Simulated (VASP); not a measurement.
The system is Nb2SiO2.

```xyz
10
Lattice="6.5993 0.0000 0.0000 0.0000 6.5993 0.0000 0.0000 0.0000 3.1438" Properties=species:S:1:pos:R:3 pbc="T T T"
Nb    4.4383    1.1387    1.5719
Nb    2.1610    5.4606    1.5719
Nb    1.1387    2.1610    1.5719
Nb    5.4606    4.4383    1.5719
Si    0.0000    0.0000    0.0000
Si    3.2996    3.2996    0.0000
O     0.8476    4.1473    0.0000
O     5.7516    2.4520    0.0000
O     4.1473    5.7516    0.0000
O     2.4520    0.8476    0.0000
```

The cell was built by a generator and needn't be a form met in nature.

- Program: VASP 6.6.1
- Task: relaxation of cell and atoms
- Functional: PBE
- Potentials or basis: VASP PAW PBE potentials, release 64 (Nb_sv, Si, O)
- Cutoff: 520 eV
- k mesh: 2 × 2 × 4
- Occupations: gaussian, width 0.15 eV
- Spin: no spin polarisation

At the start: pressure -22.4 GPa; volume 13.69 Å³/atom.

**Question.** Where does the relaxation end?

**Answer.** Over 8 steps the energy falls by 324.0 meV/atom and the volume is 11.70 Å³/atom (-14.5 %); space group P4/mbm (No. 127, to 0.05 Å).

Step by step:
```tsv
step	energy change (eV)	largest force (eV/Å)	pressure (GPa)	volume (Å³)
1	0.0000	0.3067	-22.39	136.91
2	-1.5059	1.0318	38.88	101.90
3	-2.7047	0.8704	6.42	113.58
4	-2.9681	0.3575	6.21	114.33
5	-3.1565	0.5787	5.35	114.14
6	-3.1966	0.1155	-5.03	119.67
7	-3.2288	0.2996	-0.96	117.43
8	-3.2397	0.0218	-0.21	117.01
```

Final structure:
```
Nb Si O
1.0
     6.54937    0.00000    0.00000
     0.00000    6.54937    0.00000
     0.00000    0.00000    2.72793
Nb Si O
4 2 4
Direct
  0.67203 0.17203 0.50000
  0.32797 0.82797 0.50000
  0.17203 0.32797 0.50000
  0.82797 0.67203 0.50000
  0.00000 0.00000 0.00000
  0.50000 0.50000 0.00000
  0.12134 0.62135 0.00000
  0.87865 0.37866 0.00000
  0.62135 0.87865 0.00000
  0.37866 0.12134 0.00000
```

Caveat: the k mesh is coarse (spacing up to 0.50 Å⁻¹), so the values aren't converged.

The PBE cell relaxation behind this (10 atoms in its input) needed 5.6 min of wall time on one MPI rank of Intel Xeon Platinum 8488C (Sapphire Rapids). Command: `mpirun -np 1 vasp_std > vasp.out`. The host was shared, so the time is rough.
